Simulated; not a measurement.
# A trial form of Sc₅S

Method: DFT PBE, scalar-relativistic, plane waves, PAW. Cutoff 420 eV, Gaussian smearing, Γ-centred meshes. Cell and atoms relax first on a coarse mesh, the cell is then made exact in the group found at 0.06 to 0.08 Å, and last on a converged mesh; the steps can't lower the symmetry of their start. No spin polarisation.

This trial cell of Sc₅S was written down by chemical analogy (P-3m1, No. 164). Its size is a guess.

```cif
data_structure
_symmetry_space_group_name_H-M 'P 1'
_symmetry_Int_Tables_number 1
_cell_length_a 3.2500
_cell_length_b 3.2500
_cell_length_c 13.3000
_cell_angle_alpha 90.000
_cell_angle_beta 90.000
_cell_angle_gamma 120.000
_cell_volume 121.66
loop_
_atom_site_label
_atom_site_type_symbol
_atom_site_fract_x
_atom_site_fract_y
_atom_site_fract_z
_atom_site_occupancy
Sc1 Sc 0.66667 0.33333 0.89100 1
Sc2 Sc 0.33333 0.66667 0.10900 1
Sc3 Sc 0.33333 0.66667 0.69550 1
Sc4 Sc 0.66667 0.33333 0.30450 1
Sc5 Sc 0.00000 0.00000 0.50000 1
S1 S 0.00000 0.00000 0.00000 1
```

Formation energies are uncorrected and refer to the elements' standard structures at the same level.

Q: Where does the relaxation end?

A: The symmetry stays P-3m1 (No. 164). The volume per atom grows by 13.9 %, from 20.3 to 23.1 Å³. The shortest distance goes from 2.37 Å (Sc–S) to 2.55 Å (Sc–S). Conventional cell: a = 3.408 Å, c = 13.779 Å. Sc on a site of symmetry 3m is surrounded by 3 S at 2.55 Å and 9 Sc at 3.31–3.41 Å; around Sc on a second site of symmetry 3m lie 12 Sc at 3.27–3.41 Å; around Sc on a site of symmetry -3m lie 12 Sc at 3.27–3.41 Å; S has 6 Sc at 2.55 Å.

Space group P-3m1 (No. 164). a = 3.408 Å, b = 3.408 Å, c = 13.779 Å, α = 90.00°, β = 90.00°, γ = 120.00°
```tsv
atom	site	symmetry	x	y	z
Sc	2d	3m.	0.6667	0.3333	0.8828
Sc	2d	3m.	0.3333	0.6667	0.6897
Sc	1b	-3m.	0.0000	0.0000	0.5000
S	1a	-3m.	0.0000	0.0000	0.0000
```

Q: How does it come out in energy, and is it a metal?

A:

- Formation energy: −0.57 eV/atom
- Gap on the 12×12×4 mesh of the 6-atom cell: 0 eV (a metal)

It lies below the elements, which doesn't yet make it stable against other compounds or structures.

The last run used Gaussian smearing of 0.10 eV. The reference form of S is held partly by dispersion forces, which this level lacks. A later test with randomly moved atoms came back to the same energy, though modes that don't fit the test's cell weren't probed.

Wall time of the runs with 6 atoms in the input, where recorded: PBE single point, 21 s; PBE cell relaxation (2 runs), 17 to 76 s each. They ran on one thread of Intel Xeon Platinum 8488C (Sapphire Rapids). Launch command: `dft run input.yaml --threads 1 --pin off --max-ram 2560MiB --backend cpu --events-out ev --progress --plain --runs-dir out`. Each time covers all that its run computed. The hosts were shared, and the program was a development build.
